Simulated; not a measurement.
Theory: DFT PBE, scalar-relativistic, plane waves, PAW. All cells share a 420 eV cutoff and Γ-centred k meshes spaced about 0.3 Å⁻¹ or finer (0.25 for metals, 2π included). No spin polarisation. Cell and atoms relax within the symmetry of the start, first on a coarse mesh.

One candidate of a structure search for Ag2WS4 was built on the sites of a database cell of Ag2HgI4 (P-42m), with a guessed size:

Space group P-42m (No. 111). a = 5.497 Å, b = 5.497 Å, c = 5.415 Å, α = 90.00°, β = 90.00°, γ = 90.00°
| atom | site | symmetry | x | y | z |
| --- | --- | --- | --- | --- | --- |
| Ag | 2f | 222. | 0.0000 | 0.5000 | 0.5000 |
| W | 1a | -42m | 0.0000 | 0.0000 | 0.0000 |
| S | 4n | ..m | 0.7370 | 0.7370 | 0.2376 |

Question: What does it relax into?

Answer: It goes from P-42m at 23.4 Å³/atom to P-42m at 26.0 Å³/atom. Conventional cell: a = 5.765 Å, c = 5.480 Å. Ag is surrounded by 4 S at 2.56 Å; W is surrounded by 4 S at 2.22 Å; S is surrounded by 1 W at 2.22 Å and 2 Ag at 2.56 Å.

```cif
data_structure
_symmetry_space_group_name_H-M 'P-42m'
_symmetry_Int_Tables_number 111
_cell_length_a 5.7653
_cell_length_b 5.7653
_cell_length_c 5.4797
_cell_angle_alpha 90.000
_cell_angle_beta 90.000
_cell_angle_gamma 90.000
_cell_volume 182.14
loop_
_atom_site_label
_atom_site_type_symbol
_atom_site_symmetry_multiplicity
_atom_site_Wyckoff_symbol
_atom_site_fract_x
_atom_site_fract_y
_atom_site_fract_z
_atom_site_occupancy
Ag1 Ag 2 f 0.00000 0.50000 0.50000 1
W1 W 1 a 0.00000 0.00000 0.00000 1
S1 S 4 n 0.77078 0.77078 0.21892 1
```

Question: How far does this end lie above the lowest Ag2WS4 cell of the search, and what is that cell?

Answer: It lies 25 meV/atom above the lowest cell, which is no proven ground state. Space group I-42m (No. 121), tetragonal, a = 5.934 Å, c = 10.593 Å. Ag has 4 S at 2.55 Å; W is surrounded by 4 S at 2.22 Å; S has 1 W at 2.22 Å and 2 Ag at 2.55 Å. Counting S atoms around Ag and W (those within 1.25 times the shortest such distance or 1.15 times the sum of covalent radii, 1.27 where that leaves under three), the guess's end and the lowest cell both have Ag 4, W 4. The lowest cell has 26.6 Å³/atom and a gap of 0.36 eV on its mesh, against a gap of 0.22 eV for the guess's end. The guess's end came back after random moves of its atoms, so it may be a metastable form.

These runs have no spin–orbit coupling, which can matter for W. Kohn–Sham gaps at this level usually fall short of measured ones. Small gaps are read on the mesh alone, and bands can cross between its points. Some types were kept out of the candidates beforehand, so the set may lack a known form.

Time and hardware: 3 of the runs behind this (PBE cell relaxation; inputs of 7 atoms) needed 17 s to 6.3 min of wall time each, on one thread of Intel Xeon Platinum 8259CL (Skylake/Cascade Lake). Launch command: `dft run input.yaml --threads 1 --pin off --max-ram 2560MiB --backend cpu --events-out ev --progress --plain --runs-dir out`. The hosts were shared, so the times are rough. The program was a development build.
